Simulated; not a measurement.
**AlP: sound and stiffness along [100], [110] and [111]**

Method: DFT PBE0, scalar-relativistic, plane waves, PAW. Settings: 420 eV plane-wave cutoff, Γ-centred 6×6×6 mesh, fixed occupations. No spin polarisation.

The cell is fixed (symmetry leaves no force on the atoms) and stands under 0.0 GPa:
```
CELL_PARAMETERS angstrom
0.00000 2.73710 2.73710
2.73710 0.00000 2.73710
2.73710 2.73710 0.00000
ATOMIC_POSITIONS crystal
Al 0.00000 0.00000 0.00000
P 0.25000 0.25000 0.25000
```

The cell is the ideal cubic zincblende prototype.

With ions relaxed, on the cubic axes: C11 = 138.6, C12 = 68.0, C44 = 66.3 GPa. The density is 2.347 g/cm³.

Problem. Is the crystal stable against strain, and how anisotropic is it?

Solution. Born's conditions hold: C11 + 2C12 = 274.7, C11 − C12 = 70.6 and C44 = 66.3 GPa are all positive. B = (C11 + 2C12)/3 = 91.6 GPa. The two shear moduli are C44 and C′ = (C11 − C12)/2 = 35.3 GPa, so Zener's ratio is A = C44/C′ = 1.88: the tetragonal shear C′ is the soft one, as in many fcc and bcc metals and zincblende crystals. The Cauchy pressure C12 − C44 is 1.7 GPa; it would vanish for pair forces between atoms on inversion centres at zero pressure, and here it is small.

Problem. Give the sound speeds along the three symmetry directions.

Solution. The Christoffel equation gives ρv² for each branch:
```tsv
direction	branch	ρv²	GPa	v (m/s)
[100]	L	C11	138.6	7686
[100]	T (×2)	C44	66.3	5316
[110]	L	(C11 + C12 + 2C44)/2	169.6	8503
[110]	T, u ∥ [001]	C44	66.3	5316
[110]	T, u ∥ [1-10]	(C11 − C12)/2	35.3	3879
[111]	L	(C11 + 2C12 + 4C44)/3	180.0	8758
[111]	T (×2)	(C11 − C12 + C44)/3	45.6	4410
```

In a piezoelectric crystal some branches stiffen further, which is left out.

Problem. How does Young's modulus depend on direction?

Solution. Inverting gives S11 = 10.656, S12 = -3.508, S44 = 15.078 TPa⁻¹. Along a unit vector (l, m, n), 1/E = S11 − 2(S11 − S12 − S44/2)(l²m² + m²n² + n²l²), where the last bracket is 0, 1/4 and 1/3 for [100], [110] and [111]: E = 94, 136 and 160 GPa. With A > 1 the body diagonal is stiffest. For a film on (001), the biaxial modulus is C11 + C12 − 2C12²/C11 = 140 GPa and the normal strain is −2C12/C11 = -0.98 times the in-plane one.

Cost: 2 runs of about 12 core-minutes in all, on AMD EPYC 9R45 (Zen 5) (shared hosts).

AlP is mechanically stable against small homogeneous strains but clearly anisotropic, and the anisotropy follows from its tetrahedral sp³ network. The tetragonal shear C′ leaves the lengths of the ⟨111⟩ bonds unchanged to first order and is resisted mainly by bond-angle forces, whereas the C44 shear also stretches and compresses bonds, even after the sublattices shift to relieve part of the strain. Hence C′ is the softer modulus, and the slowest wave is the [110] transverse branch polarised along [1-10], at 3879 m/s. Loading along [111] acts directly on one set of bonds, which accounts for the highest Young's modulus and the fastest longitudinal wave there. The polarity of the Al–P bond probably weakens the angular stiffness relative to a purely covalent network. The small Cauchy pressure is no evidence for central forces, since neither atom in zincblende sits on an inversion centre. Positive elastic moduli do not exclude a phonon instability at finite wavevector or a lower-energy polymorph.
